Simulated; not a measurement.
Molecular dynamics on a 2×2×2 supercell (16 atoms) of CdO (zincblende), relaxed with r2SCAN. Forces come from PBEsol: a Langevin thermostat at fixed volume, 1300 K, steps of 1.5 fs. Spin polarisation is off, nuclei are classical, and the run is far too short for thermal averages. The structure comes from a prototype and may be hypothetical.

```yaml
crystal:
  lattice:
    - [0.0, 5.0714355419, 5.0714355419]
    - [5.0714355419, 0.0, 5.0714355419]
    - [5.0714355419, 5.0714355419, 0.0]
  atoms:
    - { symbol: Cd, position: [0.0, 0.0, 0.0] }
    - { symbol: O, position: [0.125, 0.125, 0.125] }
    - { symbol: Cd, position: [0.0, 0.0, 0.5] }
    - { symbol: O, position: [0.125, 0.125, 0.625] }
    - { symbol: Cd, position: [0.0, 0.5, 0.0] }
    - { symbol: O, position: [0.125, 0.625, 0.125] }
    - { symbol: Cd, position: [0.0, 0.5, 0.5] }
    - { symbol: O, position: [0.125, 0.625, 0.625] }
    - { symbol: Cd, position: [0.5, 0.0, 0.0] }
    - { symbol: O, position: [0.625, 0.125, 0.125] }
    - { symbol: Cd, position: [0.5, 0.0, 0.5] }
    - { symbol: O, position: [0.625, 0.125, 0.625] }
    - { symbol: Cd, position: [0.5, 0.5, 0.0] }
    - { symbol: O, position: [0.625, 0.625, 0.125] }
    - { symbol: Cd, position: [0.5, 0.5, 0.5] }
    - { symbol: O, position: [0.625, 0.625, 0.625] }
kpoints:
  mp_grid: { grid: [2, 2, 2] }
hamiltonian:
  xc: pbesol
scf:
  occupations: { method: fermi_dirac, width: 0.112 }
md:
  ensemble: nvt_langevin
  temperature: 1300
  timestep: 1.5
  n_steps: 20
  initial_velocities: maxwell_boltzmann
  seed: 3417
```

Run as `dft run input.yaml --threads 4 --pin off --max-ram 3686MiB --backend cpu --events-out ev --progress --plain --runs-dir out`.

**Question.** How do temperature and energy develop?

**Answer.** The temperature starts at 1219 K, is lowest at step 12 (449 K, 18 fs) and ends at 1195 K. The atoms start on their lattice sites with kinetic energy alone, so much of it first passes into potential energy. By the last step the atoms have moved 0.13 Å in the root mean square, the drift of the whole cell taken out, 0.23 Å at most.

| step | t (fs) | T (K) | free energy F from step 0 (meV/atom) | kinetic energy (meV/atom) | largest force (eV/Å) |
| --- | --- | --- | --- | --- | --- |
| 0 | 0 | 1219 | 0.0 | 157.5 | 0.00 |
| 1 | 1.5 | 1171 | 1.4 | 151.4 | 0.39 |
| 2 | 3 | 1108 | 5.5 | 143.2 | 0.80 |
| 3 | 4.5 | 1161 | 12.4 | 150.0 | 1.29 |
| 4 | 6 | 1067 | 21.9 | 138.0 | 1.85 |
| 5 | 7.5 | 913 | 33.0 | 118.0 | 2.41 |
| 6 | 9 | 834 | 44.7 | 107.8 | 2.92 |
| 7 | 10.5 | 676 | 56.4 | 87.4 | 3.36 |
| 8 | 12 | 580 | 67.0 | 74.9 | 3.73 |
| 9 | 13.5 | 533 | 76.0 | 68.9 | 4.01 |
| 10 | 15 | 461 | 83.2 | 59.6 | 4.20 |
| 11 | 16.5 | 482 | 89.1 | 62.3 | 4.31 |
| 12 | 18 | 449 | 93.2 | 58.1 | 4.29 |
| 13 | 19.5 | 539 | 93.9 | 69.7 | 4.08 |
| 14 | 21 | 553 | 92.0 | 71.5 | 3.74 |
| 15 | 22.5 | 588 | 89.1 | 75.9 | 3.34 |
| 16 | 24 | 670 | 85.3 | 86.6 | 2.89 |
| 17 | 25.5 | 772 | 81.2 | 99.7 | 2.41 |
| 18 | 27 | 886 | 76.8 | 114.5 | 2.38 |
| 19 | 28.5 | 1048 | 72.0 | 135.5 | 2.28 |
| 20 | 30 | 1195 | 67.6 | 154.4 | 2.11 |

Positions (Å) and forces (eV/Å) at step 20:
```
Cd   0.014   0.049  -0.091    -0.339  -0.140   0.684
O    1.153   1.229   1.320     0.374   0.820  -0.412
Cd   2.452   2.558  -0.113     0.182  -0.117   0.528
O    3.776   3.832   1.200    -0.390  -0.369   0.095
Cd   2.581   0.001   2.463    -1.039   0.853   0.823
O    3.703   1.304   3.863     0.529  -0.193  -0.773
Cd   5.093   2.490   2.550    -0.959   0.134  -0.553
O    6.251   3.844   3.654     0.650   0.032   0.741
Cd  -0.095   2.599   2.602     0.091  -0.307  -0.953
O    1.143   3.703   3.874     1.160   0.572  -0.221
Cd   2.476   5.077   2.534     0.038  -0.520  -0.182
O    3.886   6.233   3.740    -1.480   0.682  -0.168
Cd   2.601   2.510   5.170    -0.412   0.755  -0.083
O    3.791   4.041   6.247    -0.067  -2.071   0.382
Cd   5.070   5.138   5.094     0.422  -0.705  -1.520
O    6.236   6.354   6.202     1.238   0.574   1.614
```

Timing: the PBEsol dynamics run behind this (16 atoms in its input) needed 98 s on 4 threads (processor not recorded). The program was a development build.
